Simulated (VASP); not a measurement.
# MnO: spin-polarised run without U

MnO, Cmc2_1 (no. 36), 4 atoms in the cell. PBE; PAW potentials Mn_pv, O (PBE set).

Form of DFT+U: none; U: none; Moments started: antiparallel.

## Input

INCAR:
```
  PREC = Accurate
  ENCUT = 520
  EDIFF = 1E-6
  NELM = 200
  ALGO = Normal
  ISMEAR = 0
  SIGMA = 0.05
  LREAL = False
  LASPH = True
  LMAXMIX = 4
  LORBIT = 11
  LWAVE = False
  LCHARG = False
  GGA = PE
  ISPIN = 2
  MAGMOM = 5 -5 0 0
  ISIF = 2
  AMIX = 0.2
  BMIX = 1E-4
  AMIX_MAG = 0.8
  BMIX_MAG = 1E-4
```

KPOINTS:
```
k-points
0
Gamma
  8 8 4
```

POSCAR:
```
MnO
1.0
    1.7339729500     -2.9331454924      0.0000000000
    1.7339729500      2.9331454924      0.0000000000
    0.0000000000      0.0000000000      5.4731596800
Mn O
2 2
Direct
    0.8250481200      0.1749518800      0.9976535200
    0.1749518800      0.8250481200      0.4976535200
    0.8376626400      0.1623373600      0.6159161550
    0.1623373600      0.8376626400      0.1159161550
```

Commands:
```
cat potpaw_PBE.64/Mn_pv/POTCAR potpaw_PBE.64/O/POTCAR > POTCAR
mpirun -np 4 vasp_std > vasp.out
```

## Result

- Gap (eV): 0.00
- Largest site moment (muB): 4.31

The moments started antiparallel.

Limits: this is another structure than the stable one of the compound; the cell is the same for all forms and was relaxed for none; one set of starting moments was run, so another spin state or magnetic order may lie lower; functionals without U often close the gap of such magnetic crystals.

VASP 6.6.1 took 26 s on 4 cores (Intel Xeon 6975P-C (Granite Rapids)), a shared host.
